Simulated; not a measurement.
An input:

```yaml
crystal:
  lattice:
    - [-2.1961492074, 2.1961492074, 2.1961492074]
    - [2.1961492074, -2.1961492074, 2.1961492074]
    - [2.1961492074, 2.1961492074, -2.1961492074]
  atoms:
    - { symbol: Ca, position: [0.0, 0.0, 0.0] }
hamiltonian:
  xc: blyp
  pseudopotentials:
    kind: paw
    paw:
      Ca: "pseudopotentials/Ca.paw"
basis:
  ecutwfc: 420
  fft_grid_basis: typed
kpoints:
  mp_grid: { grid: [17, 17, 17], shift: [0, 0, 0] }
magnetization:
  spin_polarized: false
scf:
  occupations: { method: fermi_dirac, width: 0.1 }
```

Terminal output

```
Engine: dft, aarch64-unknown-linux-gnu
Pseudopotentials: kind: paw
Pseudopotential: Ca, paw, valence charge 10, recommended cutoff 420 eV (normal) 
Functional definition: BLYP
  parameter beta = 0.0042
  parameter a = 0.04918
  parameter b = 0.132
  parameter c = 0.2533
  parameter d = 0.349
  exchange = b88_x(beta = beta)
  correlation = lyp_c(a = a, b = b, c = c, d = d)
Crystal: 1 atoms, lattice volume = 42.369 Å³
Basis set: ecut = 420 eV, 791 PW (Γ), exchange–correlation on 54×54×54 points (8 copies of the dense FFT grid, shifted against one another)
Bands: 9, of which v1, the nominal top of the filled ones, is band 5 counted from 1 (4 counted from 0)
Symmetry: 48 space group operations
Space group: Im-3m (ITA 229), of the structure as read, at distance tolerance 3.5e-5 Å
k-points: 165 of 4913
Non-local potential: Ca, projectors of the file, l = 0: 3, l = 1: 2, l = 2: 2
PAW form: soft (Blöchl's): semilocal exchange-correlation on the pseudo side does not see the compensation charge
PAW frozen core: Ca, regenerated for the run's functional, and the local potential with it (the file was generated under x = pbe(κ = 0.804, μ = 0.2195149727645171), c = pbe(β = 0.06672455060314922))
PAW one-centre angular grid: Ca, 110 points (default); XC on 64 Gauss nodes
Initial density: superposition of atomic densities (neutral atoms: chi_scale 0, normalization atom), corrected by the library's trained network
Initial wavefunctions: pseudopotential atomic-orbital guess
Functional: x = b88, c = lyp
SCF iter   1: F=—  HF=-1822.632047 eV  |F-HF|=—  |Δ(HF+E_count)|=         —  Δρ=3.15e-3  dr2=2.93e-3  ethr=1.77e-3  ⟨swp⟩=6.0  Hψ=12296  notcnv=0
SCF iter   2: F=—  HF=-1822.632500 eV  |F-HF|=—  |Δ(HF+E_count)|=   4.53e-4  Δρ=1.86e-3  dr2=1.30e-3  ethr=2.93e-5  ⟨swp⟩=1.3  Hψ=2878  notcnv=0
SCF iter   3: F=—  HF=-1822.632992 eV  |F-HF|=—  |Δ(HF+E_count)|=   4.92e-4  Δρ=3.63e-4  dr2=6.86e-5  ethr=1.30e-5  ⟨swp⟩=3.0  Hψ=2389  notcnv=0
SCF iter   4: F=—  HF=-1822.633056 eV  |F-HF|=—  |Δ(HF+E_count)|=   6.36e-5  Δρ=5.84e-5  dr2=2.07e-6  ethr=6.86e-7  ⟨swp⟩=2.9  Hψ=2323  notcnv=0
iter 5 did not close the SCF: its close was put off for the readings that it lacked (scf_convergence_deferred on its scf_iter line)
SCF iter   5: F=-1822.633059 eV  HF=-1822.633059 eV  |F-HF|=1.57e-7  |Δ(HF+E_count)|=   3.04e-6  Δρ=1.35e-5  dr2=4.61e-8  ethr=2.07e-8  ⟨swp⟩=2.1  Hψ=2273  notcnv=0
SCF iter   6: F=-1822.633059 eV  HF=-1822.633059 eV  |F-HF|=2.12e-8  |Δ(HF+E_count)|=   1.77e-7  Δρ=4.50e-6  dr2=9.20e-9  ethr=4.61e-10  ⟨swp⟩=1.0  Hψ=4599  notcnv=0
SCF 1 converged in 6 iterations: F = -1822.633059 eV  dr2 = 9.20e-9
SCF converged after 6 iterations
Free energy (F): -1822.633059 eV
Harris-Foulkes:  -1822.633059 eV  (|F-HF|=2.12e-8)
Internal energy: -1822.584491 eV  (E = F + TS)
E sigma→0 (E₀):  -1822.608775 eV
Entropy (-TS):   -0.048568 eV (-48.568 meV/atom)
Fermi energy:    5.387712 eV
--- Per-component energies (eV) ---
  E_band       = -171.982075
  E_kinetic    = 275.709630
  E_local      = -851.927976  (includes V_loc(G=0)·N_el)
  E_nonlocal   = 64.588996
  E_hartree    = 285.653195
  E_xc         = -134.210187
  E_vxc        = -166.998618  (∫ρ·V_xc dr)
  E_paw        = -865.875484  (= ΣΔE_a)
  E_vpaw       = -64.659285  (= ΣTr[D̂ρ^β])
  E_aug_tail   = -0.000006  (compensation charges beyond the density's cutoff)
  E_ewald      = -596.540428
  E_core_change = 0.017768  (= ΣΔE_core)
  E_smearing   = -0.048568  (= −TS)
  E_closure    = 0.000000  (closes the sum)
  Σ components = -1822.633059   (vs F -1822.633059, Δ=0.00e0)
```

Run time: the run behind this took 1.5 s on 2 threads of Arm Neoverse V2. The host was shared, and the program was a development build.
